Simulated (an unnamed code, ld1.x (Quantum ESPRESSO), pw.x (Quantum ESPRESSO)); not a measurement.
zirconium (Zr): does the PAW potential hold in the solid?

zirconium, PAW, made with ld1.x (Quantum ESPRESSO) 7.5 (PBE, scalar-relativistic). Core [Kr], reference 4d1 5s0 5p0 (charge +3). Waves: 5s (bound, empty): rcut 2.60, rcutus 3.15 bohr; 5s channel at -1.25 Ry: rcut 2.60, rcutus 3.15 bohr; 5p (bound, empty): rcut 1.90, rcutus 2.65 bohr; 5p channel at 1.35 Ry: rcut 1.90, rcutus 2.65 bohr; 4d (bound): rcut 1.80, rcutus 2.45 bohr; 4d channel at -1.6 Ry: rcut 1.80, rcutus 2.45 bohr. Local part: all-electron potential smoothed inside 2.50 bohr (lloc = -1). Core correction: Bessel-smoothed model core inside 1.80 bohr. Augmentation charge: BESSEL, radius 1.90 bohr.

Crystal test: fcc Zr in pw.x 7.5, no spin, 13³ k-points, Fermi–Dirac smearing 0.01 Ry, cutoffs 40/320 Ry. The reference is all-electron LAPW (unnamed code) with the same functional, mesh and smearing; V0 and B0 come from Birch–Murnaghan fits to the pressures at five volumes. Errors are pseudo minus all-electron; Δ is the rms difference of the E(V) curves that follow from these fits, minima aligned, over ±6 % about the mean V0. Mesh and smearing are coarse, so the numbers serve the comparison and aren't converged zero-temperature values; the lattice is a test structure that the element need not adopt.

```tsv
V (Å³/atom)	P all-electron (GPa)	P pseudo (GPa)
22.068	5.32	9.69
22.648	2.68	6.52
23.229	0.31	3.66
23.810	-1.83	1.09
24.390	-3.75	-1.21
```

All-electron: a0 = 4.534 Å (V0 = 23.31 Å³/atom), B0 = 89.0 GPa.

Pseudopotential: mean pressure error (GPa): +3.41; a0 (Å): 4.584; a0 error (%): +1.09; B0 error (%): +8.1; Δ (meV/atom): 15.8. The largest radius (3.15 bohr) exceeds half the bond length (3.03 bohr), so the spheres overlap, which is one possible source of error among others. This is a poor potential for the solid. Note: ghost states, extra bound levels that the all-electron valence spectrum of the same l lacks: s at -17.0 eV, p at -12.2 eV. A true bound ghost makes a file unfit for plane-wave use. Atomic configuration tests: test run stopped at test 1 of 7 (negative rho). The logarithmic derivative shows an extra or strongly shifted pseudo pole above the reference energy (p near -0.92 Ry).

**Question.** At the middle volume, how do free energy and pressure move when the wave cutoff is lowered (ecutrho held at 320 Ry)?

**Answer.**

| cutoff (Ry) | shift of F (meV/atom) | shift of P (GPa) |
| --- | --- | --- |
| 18 | +15.6 | +0.08 |
| 24 | +8.4 | -0.18 |
| 32 | +1.1 | +0.02 |

The run at the middle volume (84 k-points, 11 iterations) took about 13 s on one core of a shared host (Neoverse-V1, 32 threads, 247 GiB, load 10).
